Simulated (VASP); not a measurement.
**VASP 6.6.1, PBE single-point calculation, GeSe (rocksalt)**

INCAR

```
ENCUT = 520
GGA = PE
EDIFF = 1E-7
LCHARG = .TRUE.
NBANDS = 17
SIGMA = 0.02
LELF = .TRUE.
LASPH = .TRUE.
NELM = 120
LREAL = .FALSE.
LWAVE = .FALSE.
NSW = 0
ISIF = 2
IBRION = -1
ISMEAR = -1
PREC = Accurate
```

KPOINTS

```
KPOINTS created by Atomic Simulation Environment
0
Gamma
8 8 8
0 0 0
```

KPOINTS_OPT

```
special points
7
Reciprocal
0.0000000000 0.0000000000 0.0000000000 1
0.5000000000 0.0000000000 0.5000000000 1
0.6250000000 0.2500000000 0.6250000000 1
0.3750000000 0.3750000000 0.7500000000 1
0.5000000000 0.5000000000 0.5000000000 1
0.5000000000 0.2500000000 0.7500000000 1
-0.0182290000 -0.0109860000 0.4907230000 1
```

POSCAR

```
Ge Se
 1.0000000000000000
    -0.0000000000000000    2.8108905654226368    2.8108905654226368
     2.8108905654226368    0.0000000000000000    2.8108905654226368
     2.8108905654226368    2.8108905654226368   -0.0000000000000000
 Ge  Se
   1   1
Cartesian
 -0.0000000000000000 -0.0000000000000000  0.0000000000000000
  2.8108905654226368  2.8108905654226368  2.8108905654226368
```

VASP ran with the recommended PBE PAW datasets (20 valence electrons in the cell).

Command

```
mpirun -np 1 vasp_std
```

OSZICAR

```
N       E                     dE             d eps       ncg     rms          rms(c)
DAV:   1     0.115832857012E+03    0.11583E+03   -0.10142E+04  1087   0.241E+03
DAV:   2     0.533766612142E+01   -0.11050E+03   -0.10651E+03  1066   0.439E+02
DAV:   3    -0.820700794364E+01   -0.13545E+02   -0.13448E+02  1171   0.100E+02
DAV:   4    -0.852904058690E+01   -0.32203E+00   -0.32175E+00  1207   0.155E+01
DAV:   5    -0.853300207392E+01   -0.39615E-02   -0.39612E-02  1218   0.205E+00    0.311E+00
DAV:   6    -0.843981395496E+01    0.93188E-01   -0.24005E-01  1441   0.317E+00    0.189E+00
DAV:   7    -0.844120496095E+01   -0.13910E-02   -0.44046E-02  1126   0.103E+00    0.888E-01
DAV:   8    -0.844310372169E+01   -0.18988E-02   -0.55606E-03  1296   0.861E-01    0.101E-01
DAV:   9    -0.844301699168E+01    0.86730E-04   -0.77669E-04  1394   0.354E-01    0.364E-02
DAV:  10    -0.844305057711E+01   -0.33585E-04   -0.92708E-05  1178   0.657E-02    0.118E-02
DAV:  11    -0.844305202787E+01   -0.14508E-05   -0.21756E-05  1398   0.638E-02    0.236E-03
DAV:  12    -0.844305210019E+01   -0.72317E-07   -0.14962E-06  1285   0.125E-02    0.180E-03
DAV:  13    -0.844305187703E+01    0.22316E-06   -0.11792E-07  1004   0.497E-03    0.627E-04
DAV:  14    -0.844305181470E+01    0.62333E-07   -0.33988E-08   613   0.112E-03
   1 F= -.84430518E+01 E0= -.84430014E+01  d E =-.100920E-03
       N       E                     dE             ncg
DAV:   1    -0.238572621641E+03   -0.48933E+04      271
DAV:   2    -0.993046235060E+03   -0.75447E+03      254
DAV:   3    -0.108401383965E+04   -0.90968E+02      290
DAV:   4    -0.108633772443E+04   -0.23239E+01      290
DAV:   5    -0.108636609041E+04   -0.28366E-01      321
DAV:   6    -0.108636670224E+04   -0.61182E-03      282
DAV:   7    -0.108636672281E+04   -0.20573E-04      330
DAV:   8    -0.108636672365E+04   -0.83990E-06      264
DAV:   9    -0.108636672368E+04   -0.31204E-07      290
```

From OUTCAR

```
k-points           NKPTS =     29   k-points in BZ     NKDIM =     29   number of bands    NBANDS=     17

   NELECT =      20.0000    total number of electrons

   dimension x,y,z NGX =    30 NGY =   30 NGZ =   30
   dimension x,y,z NGXF=    60 NGYF=   60 NGZF=   60

  energy-cutoff  :      520.00
  volume of cell :       44.42
      direct lattice vectors                 reciprocal lattice vectors
     0.000000000  2.810890565  2.810890565    -0.177879568  0.177879568  0.177879568
     2.810890565  0.000000000  2.810890565     0.177879568 -0.177879568  0.177879568
     2.810890565  2.810890565  0.000000000     0.177879568  0.177879568 -0.177879568

 k-points in reciprocal lattice and weights: KPOINTS created by Atomic Simulation Env
   0.00000000  0.00000000  0.00000000       0.002
   0.12500000  0.00000000  0.00000000       0.016
   0.25000000  0.00000000  0.00000000       0.016
   0.37500000  0.00000000  0.00000000       0.016
   0.50000000  0.00000000  0.00000000       0.008
   0.12500000  0.12500000  0.00000000       0.012
   0.25000000  0.12500000  0.00000000       0.047
   0.37500000  0.12500000  0.00000000       0.047
   ...

 E-fermi :   5.3154

 k-point     1 :       0.0000    0.0000    0.0000
  band No.  band energies     occupation
      1     -19.9351      2.00000
      2     -19.9351      2.00000
      3     -19.9323      2.00000
      4     -19.9323      2.00000
      5     -19.9323      2.00000
      6      -9.6770      2.00000
      7      -0.2787      2.00000
      8       2.9058      2.00000
      9       2.9058      2.00000
     10       2.9058      2.00000
     11       9.2914      0.00000
     12       9.2914      0.00000
     13       9.2914      0.00000
     14      11.2157      0.00000
     15      11.2157      0.00000
     16      11.2157      0.00000
     17      13.5927      0.00000

 k-point     2 :       0.1250    0.0000    0.0000
  band No.  band energies     occupation
      1     -19.9354      2.00000
      2     -19.9354      2.00000
      3     -19.9321      2.00000
      4     -19.9317      2.00000
      5     -19.9317      2.00000
      6      -9.5234      2.00000
      7      -1.0173      2.00000
      8       2.9154      2.00000
      9       2.9154      2.00000
     10       3.3862      2.00000
     11       8.4946      0.00000
     12       8.4946      0.00000
     13       8.5356      0.00000
     14      11.2294      0.00000
     15      11.6311      0.00000
     16      11.6311      0.00000
     17      14.7677      0.00000

 k-point     3 :       0.2500    0.0000    0.0000
  band No.  band energies     occupation
      1     -19.9363      2.00000
      2     -19.9363      2.00000
      3     -19.9318      2.00000
      4     -19.9300      2.00000
      5     -19.9300      2.00000
      6      -9.0934      2.00000
      7      -2.4226      2.00000
      8       2.9680      2.00000
      9       2.9680      2.00000
     10       4.1070      2.00000
     11       7.2147      0.00000
     12       7.2147      0.00000
     13       7.2625      0.00000
     14      11.7561      0.00000
     15      12.7825      0.00000
     16      12.7825      0.00000
     17      17.2322      0.00000

 k-point     4 :       0.3750    0.0000    0.0000
  band No.  band energies     occupation
      1     -19.9374      2.00000
      2     -19.9374      2.00000
      3     -19.9314      2.00000
      4     -19.9283      2.00000
      5     -19.9283      2.00000
      6      -8.5232      2.00000
      7      -3.7152      2.00000
      8       3.0779      2.00000
      9       3.0779      2.00000
     10       4.6910      2.00000
     11       6.1544      0.00000
     12       6.2322      0.00000
     13       6.2322      0.00000
     14      13.1322      0.00000
     15      14.5722      0.00000
     16      14.5722      0.00000
     17      17.5769      0.00000

 k-point     5 :       0.5000    0.0000    0.0000
  band No.  band energies     occupation
      1     -19.9379      2.00000
      2     -19.9379      2.00000
      3     -19.9313      2.00000
      4     -19.9276      2.00000
      5     -19.9276      2.00000
      6      -8.2064      2.00000
      7      -4.2910      2.00000
      8       3.1498      2.00000
      9       3.1498      2.00000
     10       5.2507      1.92404
     11       5.3800      0.07596
     12       5.8529      0.00000
     13       5.8529      0.00000
     14      14.6206      0.00000
     15      16.0455      0.00000
     16      16.6345      0.00000
     17      16.6345      0.00000

 k-point     6 :       0.1250    0.1250    0.0000
  band No.  band energies     occupation
      1     -19.9362      2.00000
      2     -19.9346      2.00000
      3     -19.9327      2.00000
      4     -19.9313      2.00000
      5     -19.9313      2.00000
      6      -9.4732      2.00000
      7      -1.0851      2.00000
      8       2.5524      2.00000
      9       2.5524      2.00000
     10       4.0661      2.00000
     11       7.0411      0.00000
     12       9.3473      0.00000
     13       9.3473      0.00000
     14      10.3176      0.00000
     15      12.2930      0.00000
     16      12.2930      0.00000
     17      13.8317      0.00000

 k-point     7 :       0.2500    0.1250    0.0000
  band No.  band energies     occupation
      1     -19.9375      2.00000
      2     -19.9348      2.00000
      3     -19.9326      2.00000
      4     -19.9302      2.00000
      5     -19.9298      2.00000
      6      -9.1376      2.00000
      7      -2.0356      2.00000
      8       2.3287      2.00000
      9       2.4492      2.00000
     10       4.2912      2.00000
     11       6.3026      0.00000
     12       8.7431      0.00000
     13       8.7808      0.00000
     14      10.2955      0.00000
     15      13.2899      0.00000
     16      13.4973      0.00000
     17      15.2494      0.00000

 k-point     8 :       0.3750    0.1250    0.0000
  band No.  band energies     occupation
      1     -19.9385      2.00000
      2     -19.9359      2.00000
      3     -19.9318      2.00000
      4     -19.9290      2.00000
      5     -19.9281      2.00000
      6      -8.6092      2.00000
      7      -3.2516      2.00000
      8       2.3387      2.00000
      9       2.4075      2.00000
     10       3.7696      2.00000
     11       6.5447      0.00000
     12       7.6341      0.00000
     13       7.9355      0.00000
     14      11.2255      0.00000
     15      14.7108      0.00000
     16      15.2571      0.00000
     17      17.3660      0.00000

 k-point     9 :       0.5000    0.1250    0.0000
  band No.  band energies     occupation
      1     -19.9388      2.00000
      2     -19.9369      2.00000
      3     -19.9310      2.00000
      4     -19.9282      2.00000
      5     -19.9274      2.00000
      6      -8.1719      2.00000
      7      -4.0678      2.00000
      8       2.0378      2.00000
      9       2.6059      2.00000
     10       3.8240      2.00000
     11       6.4779      0.00000
     12       6.6951      0.00000
     13       7.7442      0.00000
     14      12.9769      0.00000
     15      15.4726      0.00000
     16      16.6775      0.00000
     17      16.8113      0.00000

 k-point    10 :      -0.3750    0.1250    0.0000
  band No.  band energies     occupation
      1     -19.9380      2.00000
      2     -19.9373      2.00000
      3     -19.9309      2.00000
      4     -19.9281      2.00000
      5     -19.9281      2.00000
      6      -8.2767      2.00000
      7      -3.9041      2.00000
      8       1.7014      2.00000
      9       3.0428      2.00000
     10       4.4186      2.00000
     11       5.9754      0.00000
     12       6.1458      0.00000
     13       8.3039      0.00000
     14      13.2067      0.00000
     15      14.4359      0.00000
     16      15.5360      0.00000
     17      17.3721      0.00000

 k-point    11 :      -0.2500    0.1250    0.0000
  band No.  band energies     occupation
      1     -19.9370      2.00000
      2     -19.9367      2.00000
      3     -19.9315      2.00000
      4     -19.9297      2.00000
      5     -19.9288      2.00000
      6      -8.7947      2.00000
      7      -2.9271      2.00000
      8       1.7112      2.00000
      9       3.3523      2.00000
     10       4.8657      2.00000
     11       5.9140      0.00000
     12       6.2462      0.00000
     13       9.0002      0.00000
     14      11.8219      0.00000
     15      12.7339      0.00000
     16      15.1619      0.00000
     17      16.0041      0.00000

 ...

  Total        0.3693924      0.3693924      0.3693924     -0.0000000      0.0000000      0.0000000
  in kB       13.3240641     13.3240641     13.3240641     -0.0000000      0.0000000      0.0000000
  external PRESSURE =      13.3240641 kB  Pullay stress =       0.0000000 kB

 POSITION                                       TOTAL-FORCE (eV/Angst)
 -----------------------------------------------------------------------------------
      0.00000      0.00000      0.00000         0.000000     -0.000000      0.000000
      2.81089      2.81089      2.81089        -0.000000      0.000000     -0.000000
 -----------------------------------------------------------------------------------
    total drift:                               -0.000000      0.000000      0.000000

  FREE ENERGIE OF THE ION-ELECTRON SYSTEM (eV)
  ---------------------------------------------------
  free  energy   TOTEN  =        -8.4430518147 eV

  energy  without entropy=       -8.4429508947  energy(sigma->0) =       -8.44300135
```

- gap between bands v and c: 0.00 eV
- least direct gap: 0.00 eV
- pressure: 1.3 GPa

Band v is the last that the valence electrons fill when counted band by band, and c is the next.

The run took about 20 s on one core of a shared host (Intel Xeon Platinum 8488C) and held 0.19 GiB at most.
